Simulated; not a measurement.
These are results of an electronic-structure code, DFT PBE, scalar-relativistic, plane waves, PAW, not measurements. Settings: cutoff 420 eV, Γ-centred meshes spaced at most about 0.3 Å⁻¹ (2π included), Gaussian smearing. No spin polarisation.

These are static total energies at zero pressure.

Task: Order these relaxed structures of Mg3SnO4 by energy, lowest first, with the energy over the lowest of them.
A.

```cif
data_structure
_symmetry_space_group_name_H-M 'P1'
_symmetry_Int_Tables_number 1
_cell_length_a 3.4646
_cell_length_b 3.4669
_cell_length_c 10.8933
_cell_angle_alpha 98.161
_cell_angle_beta 90.771
_cell_angle_gamma 119.882
_cell_volume 111.76
loop_
_atom_site_label
_atom_site_type_symbol
_atom_site_symmetry_multiplicity
_atom_site_Wyckoff_symbol
_atom_site_fract_x
_atom_site_fract_y
_atom_site_fract_z
_atom_site_occupancy
Mg1 Mg 1 a 0.30118 0.60980 0.31354 1
Mg2 Mg 1 a 0.44080 0.85606 0.71147 1
Mg3 Mg 1 a 0.03784 0.06737 0.51344 1
Sn1 Sn 1 a 0.86851 0.76748 0.02998 1
O1 O 1 a 0.23188 0.48675 0.11563 1
O2 O 1 a 0.37298 0.73638 0.51816 1
O3 O 1 a 0.96908 0.94611 0.31750 1
O4 O 1 a 0.11106 0.19672 0.72208 1
```

B.

```cif
data_structure
_symmetry_space_group_name_H-M 'P-4m2'
_symmetry_Int_Tables_number 115
_cell_length_a 3.3606
_cell_length_b 3.3606
_cell_length_c 9.8886
_cell_angle_alpha 90.000
_cell_angle_beta 90.000
_cell_angle_gamma 90.000
_cell_volume 111.67
loop_
_atom_site_label
_atom_site_type_symbol
_atom_site_symmetry_multiplicity
_atom_site_Wyckoff_symbol
_atom_site_fract_x
_atom_site_fract_y
_atom_site_fract_z
_atom_site_occupancy
Mg1 Mg 2 e 0.00000 0.00000 0.72245 1
Mg2 Mg 1 c 0.50000 0.50000 0.50000 1
Sn1 Sn 1 b 0.50000 0.50000 0.00000 1
O1 O 2 g 0.00000 0.50000 0.38886 1
O2 O 2 g 0.50000 0.00000 0.16568 1
```

Result: A (0 meV/atom), B (62 meV/atom). Forms: A P1; B P-4m2. Counting O atoms around Mg and Sn (those within 1.25 times the shortest such distance or 1.15 times the sum of covalent radii; a slash parts the counts of unlike sites): A has Mg 4/5, Sn 3; B has Mg 4, Sn 4. Origin: A, invented, then shaken at random and relaxed again; B, invented. The lowest form computed isn't among them: it has space group P4/nmm (No. 129), 11.6 Å³/atom and lies 54 meV/atom below the best shown.

Weakly bound directions are ill-defined at this level, which has no dispersion term (P1), and this can change margins and order among such cells. Cells relaxed within their symmetry can be saddle points. Some structure types and database cells were kept out of the candidates from the start, so a known form may be missing.
